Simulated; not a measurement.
Level of theory: DFT PBE, scalar-relativistic, plane waves, PAW. Settings: cutoff 420 eV, Γ-centred meshes spaced at most about 0.3 Å⁻¹, and about 0.25 Å⁻¹ or finer for metals (2π included), Gaussian smearing. No spin polarisation.

All energies are static (0 K, no zero-point motion).

Two forms of Li7Bi were relaxed alike.

A. Space group I4mm (No. 107), tetragonal, a = 6.381 Å, c = 7.761 Å. Li on a site of symmetry m has 8 Li at 2.87–3.17 Å, 2 Bi at 2.97–3.03 Å and 2 Li at 3.49 Å; Li on a site of symmetry 2mm is surrounded by 8 Li at 2.94–3.02 Å, 2 Bi at 3.20 Å and 2 Li at 3.24 Å; Li on a site of symmetry 4mm has 4 Li at 2.87 Å, 1 Bi at 3.11 Å and 8 Li at 3.17–3.24 Å; Bi has 13 Li at 2.97–3.20 Å.

B. Space group Fm-3m (No. 225), cubic, a = 8.606 Å. Li on a site of symmetry mmm has 10 Li at 3.04 Å and 2 Bi at 3.04 Å; around Li on a site of symmetry m-3m lie 12 Li at 3.04 Å; Bi is surrounded by 12 Li at 3.04 Å.

Question: Which form is favoured at zero pressure, and by what margin per atom?

Answer: They are level within the accuracy (6 meV/atom apart, with A the lower in these runs). A has space group I4mm (No. 107), 19.8 Å³/atom and no gap on its mesh; B has space group Fm-3m (No. 225), 19.9 Å³/atom and no gap. Counting all near atoms (those within 1.25 times the shortest distance at each site; a plus sign parts nearer from farther groups; a slash parts the counts of unlike sites), A has Li 10+2/12/13, Bi 13 and B has Li 12, Bi 12. Origin: A, invented, then shaken at random and relaxed again; B, invented. Shaken at random and relaxed again, B falls into A, 6 meV/atom lower, so it is a saddle point or a shallow minimum. Checks on A: no imaginary mode on a 2×2×2 q mesh.

The k mesh leaves some 4 meV/atom of noise in the energy of each metallic cell. Spin–orbit coupling, which can matter for Bi, is left out. Cells without such a test can be saddle points.
